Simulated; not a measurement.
# Convergence study of YGe2Pd2, part 2 of 2

Which SCF settings change the result for YGe2Pd2, and which only the effort? The default run comes first. We look at YGe2Pd2: a generated cell with substituted elements and displaced atoms (not relaxed), with 5 atoms per cell.

DFT PBE, PAW, plane waves, scalar-relativistic.

**7. Linear mixing, β 0.7, Kerker**

Input file input.yaml:

```yaml
crystal:
  lattice:
    - [-0.005698, 4.192001, 0.000145]
    - [4.365114, -0.005698, -0.046879]
    - [2.235633, 2.092978, -4.895012]
  atoms:
    - { symbol: "Y", position: [0.945319, 0.934861, 0.013668] }
    - { symbol: Pd, position: [0.74182, 0.250412, 0.51483] }
    - { symbol: Pd, position: [0.315031, 0.778582, 0.455509] }
    - { symbol: Ge, position: [0.323866, 0.455956, 0.286387] }
    - { symbol: Ge, position: [0.575148, 0.723562, 0.758012] }
hamiltonian:
  xc: pbe
  pseudopotentials: { kind: paw }
basis:
  ecutwfc: 420
kpoints:
  mp_grid: { grid: [6, 6, 5] }
scf:
  occupations: { method: fermi_dirac, width: 0.05 }
  lower_state_search: "off"
  algorithm: density_mixing
  max_iter: 80
  mixing: { algorithm: anderson, ndim: 1, beta: 0.7, preconditioner: kerker }
output:
  forces: true
  stress: true
```

Started as:

```sh
dft run input.yaml --threads 2 --pin off --max-ram 5120MiB --backend cpu --events-out ev --progress --plain --runs-dir out
```

What it wrote:

```text
[... 26 lines as in an earlier run ...]
SCF iter   1: F=—  HF=-26384.584592 eV  |F-HF|=—  |Δ(HF+E_count)|=         —  Δρ=3.09e-3  dr2=4.48e-3  ethr=1.77e-3  ⟨swp⟩=6.0  Hψ=14186  notcnv=0
SCF iter   2: F=—  HF=-26384.585406 eV  |F-HF|=—  |Δ(HF+E_count)|=   8.14e-4  Δρ=1.28e-3  dr2=1.03e-3  ethr=5.97e-6  ⟨swp⟩=2.1  Hψ=7473  notcnv=0
SCF iter   3: F=—  HF=-26384.585419 eV  |F-HF|=—  |Δ(HF+E_count)|=   1.25e-5  Δρ=5.91e-4  dr2=3.13e-4  ethr=1.37e-6  ⟨swp⟩=2.8  Hψ=7108  notcnv=0
SCF iter   4: F=—  HF=-26384.585416 eV  |F-HF|=—  |Δ(HF+E_count)|=   2.34e-6  Δρ=3.13e-4  dr2=9.63e-5  ethr=4.17e-7  ⟨swp⟩=2.7  Hψ=6569  notcnv=0
[... 5 lines left out ...]
SCF iter  10: F=—  HF=-26384.585425 eV  |F-HF|=—  |Δ(HF+E_count)|=   2.94e-8  Δρ=1.38e-5  dr2=2.70e-7  ethr=8.97e-10  ⟨swp⟩=2.4  Hψ=5546  notcnv=0
SCF iter  11: F=—  HF=-26384.585425 eV  |F-HF|=—  |Δ(HF+E_count)|=   1.12e-8  Δρ=8.62e-6  dr2=1.09e-7  ethr=3.60e-10  ⟨swp⟩=2.4  Hψ=5276  notcnv=0
SCF iter  12: F=-26384.585425 eV  HF=-26384.585425 eV  |F-HF|=1.47e-8  |Δ(HF+E_count)|=   4.49e-9  Δρ=5.50e-6  dr2=4.53e-8  ethr=1.33e-10  ⟨swp⟩=3.8  Hψ=11577  notcnv=0
SCF 1 converged in 12 iterations: F = -26384.585425 eV  dr2 = 4.53e-8
SCF converged after 12 iterations
Stability not checked: this state was not tested for a lower state beside it, because the mixer in use, unlike msr1, does not test its closes by its own steps (another_mixer; see scf.mixing.algorithm and scf.lower_state_search)
Free energy (F): -26384.585425 eV
Harris-Foulkes:  -26384.585425 eV  (|F-HF|=1.47e-8)
Internal energy: -26384.568849 eV  (E = F + TS)
E sigma→0 (E₀):  -26384.577137 eV
Entropy (-TS):   -0.016576 eV (-3.315 meV/atom)
Fermi energy:    15.196380 eV
[... 27 lines left out: energy terms, forces, stress ...]
```

Wall time 24 s (2 threads of Arm Neoverse V1, shared host); peak memory 0.5 GiB.

12 iterations against 8; the same free energy.

**8. Broyden, β 0.7, preconditioner Kerker**

Changes to input.yaml since step 7:

```diff
@@ -23,3 +23,3 @@
   max_iter: 80
-  mixing: { algorithm: anderson, ndim: 1, beta: 0.7, preconditioner: kerker }
+  mixing: { algorithm: broyden, beta: 0.7, preconditioner: kerker }
 output:
```

Started as:

```sh
dft run input.yaml --threads 2 --pin off --max-ram 5120MiB --backend cpu --events-out ev --progress --plain --runs-dir out
```

What it wrote:

```text
[... 26 lines as in an earlier run ...]
SCF iter   1: F=—  HF=-26384.584607 eV  |F-HF|=—  |Δ(HF+E_count)|=         —  Δρ=3.09e-3  dr2=4.48e-3  ethr=1.77e-3  ⟨swp⟩=6.0  Hψ=14186  notcnv=0
SCF iter   2: F=—  HF=-26384.585420 eV  |F-HF|=—  |Δ(HF+E_count)|=   8.13e-4  Δρ=1.28e-3  dr2=1.03e-3  ethr=5.97e-6  ⟨swp⟩=2.1  Hψ=7473  notcnv=0  κ⁻¹=1.0e0(r=1)
SCF iter   3: F=—  HF=-26384.585460 eV  |F-HF|=—  |Δ(HF+E_count)|=   4.03e-5  Δρ=4.73e-4  dr2=2.45e-4  ethr=1.37e-6  ⟨swp⟩=2.0  Hψ=6558  notcnv=0  κ⁻¹=3.7e-1(r=2)
SCF iter   4: F=—  HF=-26384.585423 eV  |F-HF|=—  |Δ(HF+E_count)|=   3.67e-5  Δρ=1.83e-4  dr2=2.42e-5  ethr=3.26e-7  ⟨swp⟩=2.0  Hψ=6561  notcnv=0  κ⁻¹=1.7e-2(r=3)
SCF iter   5: F=—  HF=-26384.585425 eV  |F-HF|=—  |Δ(HF+E_count)|=   1.85e-6  Δρ=6.32e-5  dr2=3.70e-6  ethr=3.22e-8  ⟨swp⟩=2.7  Hψ=6257  notcnv=0  κ⁻¹=4.7e-3(r=4)
SCF iter   6: F=—  HF=-26384.585425 eV  |F-HF|=—  |Δ(HF+E_count)|=   2.99e-7  Δρ=2.63e-5  dr2=5.83e-7  ethr=4.93e-9  ⟨swp⟩=2.0  Hψ=6558  notcnv=0  κ⁻¹=5.7e-4(r=5)
SCF iter   7: F=-26384.585425 eV  HF=-26384.585425 eV  |F-HF|=1.11e-8  |Δ(HF+E_count)|=   6.91e-8  Δρ=9.14e-6  dr2=8.24e-8  ethr=1.33e-10  ⟨swp⟩=4.0  Hψ=12912  notcnv=0
SCF 1 converged in 7 iterations: F = -26384.585425 eV  dr2 = 8.24e-8
SCF converged after 7 iterations
[... 1 line as in an earlier run ...]
Free energy (F): -26384.585425 eV
Harris-Foulkes:  -26384.585425 eV  (|F-HF|=1.11e-8)
Internal energy: -26384.568849 eV  (E = F + TS)
E sigma→0 (E₀):  -26384.577137 eV
Entropy (-TS):   -0.016576 eV (-3.315 meV/atom)
Fermi energy:    15.196382 eV
[... 27 lines left out: energy terms, forces, stress ...]
```

Run time: 16 s. Hardware: 2 threads of Arm Neoverse V1, shared host; peak memory 0.5 GiB.

It takes 7 iterations (default 8). Against the default run: the same free energy.

**9. Methfessel–Paxton smearing, width 0.05 eV**

Changes to input.yaml since step 8:

```diff
@@ -19,7 +19,5 @@
 scf:
-  occupations: { method: fermi_dirac, width: 0.05 }
+  occupations: { method: methfessel_paxton, width: 0.05 }
   lower_state_search: "off"
-  algorithm: density_mixing
   max_iter: 80
-  mixing: { algorithm: broyden, beta: 0.7, preconditioner: kerker }
 output:
```

Started as:

```sh
dft run input.yaml --threads 2 --pin off --max-ram 5120MiB --backend cpu --events-out ev --progress --plain --runs-dir out
```

What it wrote:

```text
[... 26 lines as in an earlier run ...]
SCF iter   1: F=—  HF=-26384.576467 eV  |F-HF|=—  |Δ(HF+E_count)|=         —  Δρ=3.11e-3  dr2=4.45e-3  ethr=1.77e-3  ⟨swp⟩=6.0  Hψ=14186  notcnv=0
preconditioner: auto → Kerker (q_TF=auto, 2.651 Å⁻¹)  [metal: Δε(μ)=0.008 eV  Ē_g=15.869 eV  σ=0.050 eV  W_gap=0.13  n_scr=32 (ndim 8)  ℏωp=29.7 eV  f_vac=0.000  D(μ)=2.01/eV (n_scr^D=10)]
SCF iter   2: F=—  HF=-26384.577216 eV  |F-HF|=—  |Δ(HF+E_count)|=   7.49e-4  S|Δr|=    0.00e0  Δρ=1.76e-3  dr2=1.67e-3  ethr=5.94e-6  ⟨swp⟩=2.7  Hψ=7463  notcnv=0
SCF iter   3: F=—  HF=-26384.577323 eV  |F-HF|=—  |Δ(HF+E_count)|=   1.07e-4  S|Δr|=    0.00e0  Δρ=4.75e-4  dr2=2.38e-4  ethr=2.22e-6  ⟨swp⟩=2.0  Hψ=6488  notcnv=0
SCF iter   4: F=—  HF=-26384.577268 eV  |F-HF|=—  |Δ(HF+E_count)|=   5.49e-5  S|Δr|=    0.00e0  Δρ=1.93e-4  dr2=3.05e-5  ethr=3.17e-7  ⟨swp⟩=2.0  Hψ=6488  notcnv=0
SCF iter   5: F=—  HF=-26384.577281 eV  |F-HF|=—  |Δ(HF+E_count)|=   1.30e-5  S|Δr|=    0.00e0  Δρ=8.00e-5  dr2=7.01e-6  ethr=4.07e-8  ⟨swp⟩=2.0  Hψ=5292  notcnv=0
SCF iter   6: F=—  HF=-26384.577280 eV  |F-HF|=—  |Δ(HF+E_count)|=   8.77e-7  S|Δr|=    0.00e0  Δρ=3.27e-5  dr2=1.07e-6  ethr=9.34e-9  ⟨swp⟩=2.0  Hψ=7040  notcnv=0
SCF iter   7: F=—  HF=-26384.577280 eV  |F-HF|=—  |Δ(HF+E_count)|=   8.89e-8  S|Δr|=    0.00e0  Δρ=1.18e-5  dr2=1.60e-7  ethr=1.43e-9  ⟨swp⟩=2.0  Hψ=6484  notcnv=0
SCF iter   8: F=-26384.577280 eV  HF=-26384.577280 eV  |F-HF|=2.55e-8  |Δ(HF+E_count)|=   1.27e-8  S|Δr|=    0.00e0  Δρ=4.93e-6  dr2=3.43e-8  ethr=1.33e-10  ⟨swp⟩=4.0  Hψ=12685  notcnv=0
SCF 1 converged in 8 iterations: F = -26384.577280 eV  dr2 = 3.43e-8
SCF converged after 8 iterations
Stability not checked: this state was not tested for a lower state beside it, because cold or Methfessel-Paxton smearing, or corrected tetrahedra, fill the levels in a way that the test cannot read (fill_not_monotonic; see scf.lower_state_search)
Free energy (F): -26384.577280 eV
Harris-Foulkes:  -26384.577280 eV  (|F-HF|=2.55e-8)
Internal energy: -26384.577190 eV  (E = F + TS)
E sigma→0 (E₀):  -26384.577258 eV
Entropy (-TS):   -0.000090 eV (-0.018 meV/atom)
Fermi energy:    15.195035 eV
Step filling:    the computed levels leave a gap of 0.0038 eV = 0.1 smearing widths at the electron count; against every level under it full and every level over it empty, smearing changes F+E_penalty+E_count by -0.283 meV and its σ→0 estimate by -0.261 meV
--- Per-component energies (eV) ---
  E_band       = -663.553712
  E_kinetic    = 1576.210044
  E_local      = -10253.494374  (includes V_loc(G=0)·N_el)
  E_nonlocal   = 1322.811269
  E_hartree    = 4397.789409
  E_xc         = -670.863564
  E_vxc        = -763.737157  (∫ρ·V_xc dr)
  E_paw        = -14367.601057  (= ΣΔE_a)
  E_vpaw       = -1340.933819  (= ΣTr[D̂ρ^β])
  E_aug_tail   = 0.000979  (compensation charges beyond the density's cutoff)
  E_ewald      = -8389.429896
  E_smearing   = -0.000090  (= −TS)
  E_closure    = 0.000000  (closes the sum)
  Σ components = -26384.577280   (vs F -26384.577280, Δ=0.00e0)
--- Forces (eV/Å), atoms counted from 1 ---
  atom   1  Y      2.08346299     0.82420090     0.88700063
  atom   2  Pd     3.82876476    -1.01743381     1.51331611
  atom   3  Pd     7.96827222    -1.05665737    -3.77922259
  atom   4  Ge    -8.64495548    -0.13901992     4.55452946
  atom   5  Ge    -5.23558636     1.38891528    -3.17571747
  max |Σ_I F_I| component: 9.39e-5 eV/Å
--- Stress (GPa, compression-positive) ---
       40.595872       8.342558      -2.023232
        8.342558      21.375832      -0.763169
       -2.023232      -0.763169      24.079861
  P = ⅓ Tr σ = 28.6839 GPa (286.839 kbar)
```

Run time: 18 s. Hardware: 2 threads of Arm Neoverse V1, shared host; peak memory 0.51 GiB.

The count stays at 8. Against the default run: free energy shifted by +1.6 meV/atom, zero-width estimate unchanged, forces change by up to 0.017 eV/Å.

**10. Anderson, β 0.8, history 8, no preconditioner**

Changes to input.yaml since step 9:

```diff
@@ -19,5 +19,7 @@
 scf:
-  occupations: { method: methfessel_paxton, width: 0.05 }
+  occupations: { method: fermi_dirac, width: 0.05 }
   lower_state_search: "off"
+  algorithm: density_mixing
   max_iter: 80
+  mixing: { algorithm: anderson, ndim: 8, beta: 0.8, preconditioner: none }
 output:
```

Started as:

```sh
dft run input.yaml --threads 2 --pin off --max-ram 5120MiB --backend cpu --events-out ev --progress --plain --runs-dir out
```

What it wrote:

```text
[... 26 lines as in an earlier run ...]
SCF iter   1: F=—  HF=-26384.584592 eV  |F-HF|=—  |Δ(HF+E_count)|=         —  Δρ=3.09e-3  dr2=4.48e-3  ethr=1.77e-3  ⟨swp⟩=6.0  Hψ=14186  notcnv=0
SCF iter   2: F=—  HF=-26384.586676 eV  |F-HF|=—  |Δ(HF+E_count)|=   2.08e-3  Δρ=2.12e-3  dr2=7.15e-3  ethr=5.97e-6  ⟨swp⟩=2.0  Hψ=7871  notcnv=0  defer=4  κ⁻¹=1.0e0(r=1)
SCF iter   3: F=—  HF=-26384.586205 eV  |F-HF|=—  |Δ(HF+E_count)|=   4.72e-4  Δρ=1.85e-3  dr2=4.79e-3  ethr=5.97e-6  ⟨swp⟩=2.0  Hψ=7326  notcnv=0  defer=4  κ⁻¹=1.6e-1(r=2)
SCF iter   4: F=—  HF=-26384.585463 eV  |F-HF|=—  |Δ(HF+E_count)|=   7.41e-4  Δρ=4.15e-4  dr2=2.67e-4  ethr=5.97e-6  ⟨swp⟩=2.0  Hψ=5173  notcnv=0  defer=4  κ⁻¹=1.2e-1(r=3)
SCF iter   5: F=—  HF=-26384.585436 eV  |F-HF|=—  |Δ(HF+E_count)|=   2.68e-5  Δρ=3.28e-4  dr2=1.54e-4  ethr=3.56e-7  ⟨swp⟩=2.0  Hψ=6568  notcnv=0  defer=4  κ⁻¹=3.2e-2(r=4)
SCF iter   6: F=—  HF=-26384.585415 eV  |F-HF|=—  |Δ(HF+E_count)|=   2.19e-5  Δρ=1.02e-4  dr2=1.88e-5  ethr=2.05e-7  ⟨swp⟩=2.0  Hψ=5192  notcnv=0  defer=4  κ⁻¹=8.2e-3(r=5)
SCF iter   7: F=—  HF=-26384.585425 eV  |F-HF|=—  |Δ(HF+E_count)|=   1.08e-5  Δρ=2.23e-5  dr2=1.10e-6  ethr=2.51e-8  ⟨swp⟩=2.0  Hψ=5333  notcnv=0  defer=1  κ⁻¹=9.4e-4(r=6)
SCF iter   8: F=-26384.585425 eV  HF=-26384.585425 eV  |F-HF|=2.67e-8  |Δ(HF+E_count)|=   2.61e-7  Δρ=4.95e-6  dr2=3.25e-8  ethr=1.33e-10  ⟨swp⟩=3.0  Hψ=16426  notcnv=0
SCF 1 converged in 8 iterations: F = -26384.585425 eV  dr2 = 3.25e-8
SCF converged after 8 iterations
[... 1 line as in an earlier run ...]
Free energy (F): -26384.585425 eV
Harris-Foulkes:  -26384.585425 eV  (|F-HF|=2.67e-8)
Internal energy: -26384.568849 eV  (E = F + TS)
E sigma→0 (E₀):  -26384.577137 eV
Entropy (-TS):   -0.016576 eV (-3.315 meV/atom)
Fermi energy:    15.196362 eV
[... 27 lines left out: energy terms, forces, stress ...]
```

Run time: 18 s. Hardware: 2 threads of Arm Neoverse V1, shared host; peak memory 0.5 GiB.

The count stays at 8. Against the default run: the same free energy.

**11. The runs side by side**

| step | settings | iterations | time | against the default run |
| --- | --- | --- | --- | --- |
| 2 | default SCF settings | 8 | 19 s | reference |
| 3 | iteration limit 8 | 8 | 21 s | the same free energy |
| 4 | Fermi–Dirac smearing, width 0.3 eV | 8 | 19 s | free energy shifted by -63.9 meV/atom, zero-width estimate shifted by +1.1 meV/atom, forces change by up to 0.067 eV/Å, pressure 29.1 GPa against 28.7 |
| 5 | Fermi–Dirac width 0.0005 eV, no switch to direct minimisation | 6 | 16 s | free energy shifted by +1.7 meV/atom, zero-width estimate unchanged, forces change by up to 0.023 eV/Å |
| 6 | cutoff 350 eV | 8 | 13 s | free energy shifted by +8.4 meV/atom, forces change by up to 0.016 eV/Å |
| 7 | linear mixing, β 0.7, Kerker | 12 | 24 s | the same free energy |
| 8 | Broyden, β 0.7, preconditioner Kerker | 7 | 16 s | the same free energy |
| 9 | Methfessel–Paxton smearing, width 0.05 eV | 8 | 18 s | free energy shifted by +1.6 meV/atom, zero-width estimate unchanged, forces change by up to 0.017 eV/Å |
| 10 | Anderson, β 0.8, history 8, no preconditioner | 8 | 18 s | the same free energy |

Decimal logarithm of the largest residual (eV) by iteration, counted through all cycles of a run (8 of the 9 runs):

| iteration | step 2 | step 3 | step 4 | step 5 | step 6 | step 7 | step 8 | step 9 |
| --- | --- | --- | --- | --- | --- | --- | --- | --- |
| 1 | -2.3 | -2.3 | -2.2 | -2.3 | -2.3 | -2.3 | -2.3 | -2.4 |
| 2 | -2.8 | -2.8 | -2.8 | -2.8 | -2.8 | -3.0 | -3.0 | -2.8 |
| 3 | -3.5 | -3.5 | -3.4 | -4.3 | -3.5 | -3.5 | -3.6 | -3.6 |
| 4 | -4.5 | -4.5 | -4.4 | -5.0 | -4.5 | -4.0 | -4.6 | -4.5 |
| 5 | -5.2 | -5.2 | -4.9 | -6.1 | -5.3 | -4.5 | -5.4 | -5.2 |
| 6 | -6.0 | -6.0 | -5.8 | -7.1 | -6.1 | -4.9 | -6.2 | -6.0 |
| 7 | -6.9 | -6.9 | -6.6 | - | -6.9 | -5.3 | -7.1 | -6.8 |
| 8 | -7.5 | -7.5 | -7.4 | - | -7.9 | -5.8 | - | -7.5 |
| 9 | - | - | - | - | - | -6.2 | - | - |
| 10 | - | - | - | - | - | -6.6 | - | - |
| 11 | - | - | - | - | - | -7.0 | - | - |
| 12 | - | - | - | - | - | -7.3 | - | - |

**12. What came out**

The summary covers parts 1 to 2.

```
                                                              quantity                                                value
                                                           default run              8 iterations, with no gap on the k-mesh
                  fewest iterations to that state among the runs shown            7 (Broyden, β 0.7, preconditioner Kerker)
                                                 most iterations to it                    12 (linear mixing, β 0.7, Kerker)
           runs that end in another state, among changes of path alone                                                    0
largest shift of the free energy by occupations, cutoff, mesh or field  -63.9 meV/atom (Fermi–Dirac smearing, width 0.3 eV)
```

5 runs solve the same problem and reach the default's state, in 7 to 12 iterations: there the settings change the path, not the answer. Occupations, cutoff, mesh and fields change the problem that is solved, not just the path; the largest shift here is that of “Fermi–Dirac smearing, width 0.3 eV”. Other settings tried on this cell gave no result: misspelt key scf.maxiter (input refused); fixed occupations (input refused). Counts include iterations that the program adds to test a close, so a difference of one or two ranks nothing. The starting density is a sum of atomic densities corrected by a trained network, so it is already close to self-consistency.
